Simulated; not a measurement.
Method: DFT PBE, scalar-relativistic, plane waves, PAW. Settings: cutoff 420 eV, Γ-centred meshes spaced at most about 0.3 Å⁻¹, and about 0.25 Å⁻¹ or finer for metals (2π included), Gaussian smearing. No spin polarisation.

Temperature and zero-point effects are left out.

Problem. Which of these relaxed structures of Si5W is the lowest in energy?
A.

```xyz
6
Lattice="0.0000 3.4755 3.4755 3.4755 0.0000 3.4755 3.4755 3.4755 0.0000" Properties=species:S:1:pos:R:3 pbc="T T T"
Si    4.3399    4.3399    4.3399
Si    4.3399    2.6110    2.6110
Si    2.6110    2.6110    4.3399
Si    2.6110    4.3399    2.6110
Si    1.7377    1.7377    1.7377
W     0.0000    0.0000    0.0000
```

B.

```xyz
6
Lattice="4.6350 0.0000 0.0000 -2.3175 4.0141 0.0000 0.0000 0.0000 4.5234" Properties=species:S:1:pos:R:3 pbc="T T T"
Si    3.1380    0.0000    2.2617
Si   -1.5690    2.7176    2.2617
Si    0.7485    1.2965    2.2617
Si    0.0000    2.6760    0.0000
Si    2.3175    1.3380    0.0000
W     0.0000    0.0000    0.0000
```

Solution. B. The other, A, lies 0.36 eV/atom higher. Forms: B P-62m; A F-43m. Counting Si atoms around W (those within 1.25 times the shortest such distance or 1.15 times the sum of covalent radii, 1.27 where that leaves under three): B has W 12; A has W 16. A holds Si–Si bonds in all directions (shortest 2.45 Å); in B the shortest Si–Si distance is 2.59 Å, near bonding range too. Both come from invented guesses. Even the lowest of the cells shown lies +0.24 eV/atom against the elements.

These runs have no spin–orbit coupling, which can matter for W. Cells relaxed within their symmetry can be saddle points. Some types were kept out of the candidates beforehand, so the set may lack a known form.
